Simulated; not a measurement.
## Polymorphs of Ge5P

These are results of an electronic-structure code, DFT PBE, scalar-relativistic, plane waves, PAW, not measurements. Settings: cutoff 420 eV, Γ-centred meshes spaced at most about 0.3 Å⁻¹, and about 0.25 Å⁻¹ or finer for metals (2π included), Gaussian smearing. No spin polarisation.

The zero of energy is the elements' standard structures at the same level; no fitted shifts are applied. The references include black phosphorus.

These are static total energies at zero pressure. Larger cells and other orderings weren't all tried, so the list isn't exhaustive. The k mesh leaves some 4 meV/atom of noise in the energy of each metallic cell. The reference form of P is held partly by dispersion forces, which this level lacks.

Invented guesses were relaxed alike, and ends that match in structure were merged. ΔE counts from the first row. Coordination counts Ge atoms around P (those within 1.25 times the shortest such distance or 1.15 times the sum of covalent radii, 1.27 where that leaves under three; a plus sign parts nearer from farther groups; the shortest distance is added where it exceeds 1.18 times the sum of covalent radii). The ends were matched against large subsets of the Crystallography Open Database and the Materials Project, so a missing match doesn't prove that a structure is unreported.

```tsv
#	reached from	type and space group	atoms	Å³/atom	coordination	ΔE (meV/atom)	gap on mesh (eV)	in databases
1	Ca5Mg type (P-6m2)	P-6m2 (No. 187)	6	20.2	P 6	0	0.00	no match
2	Sr5Mg type (P-62m)	P-62m (No. 189)	6	18.6	P 12 from 3.0 Å	113	0.00	no match
3	random cell	I4/mmm (No. 139)	6	23.1	P 6	199	0.00	no match
4	random cell	F-43m (No. 216)	6	19.6	P 16 from 3.2 Å	301	0.00	no match
5	TbCo5 type (P6/mmm)	P6/mmm (No. 191)	6	20.5	P 6+12 from 3.0 Å	311	0.00	no match
6	random cell	F-43m (No. 216)	6	31.5	P 4	626	0.00	no match
```

The lowest: Space group P-6m2 (No. 187), hexagonal, a = 3.676 Å, c = 10.381 Å. Around Ge on a site of symmetry 3m lie 3 P at 2.63 Å and 4 Ge at 2.97–3.12 Å; Ge on a second site of symmetry 3m is surrounded by 3 Ge at 2.63 Å and 4 Ge at 2.97–3.12 Å; Ge on a site of symmetry -6m2 has 6 Ge at 2.63 Å; P is surrounded by 6 Ge at 2.63 Å. Its energy over the elements is +0.27 eV/atom. It can't be a ground state, since the elements alone are lower. An observed structure of this formula, if there is one, may be missing.

```cif
data_structure
_symmetry_space_group_name_H-M 'P-6m2'
_symmetry_Int_Tables_number 187
_cell_length_a 3.6761
_cell_length_b 3.6761
_cell_length_c 10.3815
_cell_angle_alpha 90.000
_cell_angle_beta 90.000
_cell_angle_gamma 120.000
_cell_volume 121.50
loop_
_atom_site_label
_atom_site_type_symbol
_atom_site_symmetry_multiplicity
_atom_site_Wyckoff_symbol
_atom_site_fract_x
_atom_site_fract_y
_atom_site_fract_z
_atom_site_occupancy
Ge1 Ge 2 i 0.66667 0.33333 0.84972 1
Ge2 Ge 2 g 0.00000 0.00000 0.65019 1
Ge3 Ge 1 f 0.66667 0.33333 0.50000 1
P1 P 1 a 0.00000 0.00000 0.00000 1
```

The second: Space group P-62m (No. 189), hexagonal, a = 5.134 Å, c = 4.888 Å. Ge on a site of symmetry m2m is surrounded by 10 Ge at 2.88–3.01 Å and 2 P at 2.96 Å; Ge on a site of symmetry -6 has 3 P at 2.96 Å and 9 Ge at 2.96–3.00 Å; around P lie 12 Ge at 2.96 Å. Counting Ge atoms around P, the first has P 6 and the second has P 12 from 3.0 Å. The first holds Ge–Ge nets (shortest 2.63 Å); in the second the shortest Ge–Ge distance is 2.88 Å, near bonding range too. Cells relaxed within their symmetry can be saddle points. Some structure types and database cells were kept out of the candidates from the start, so a known form may be missing.
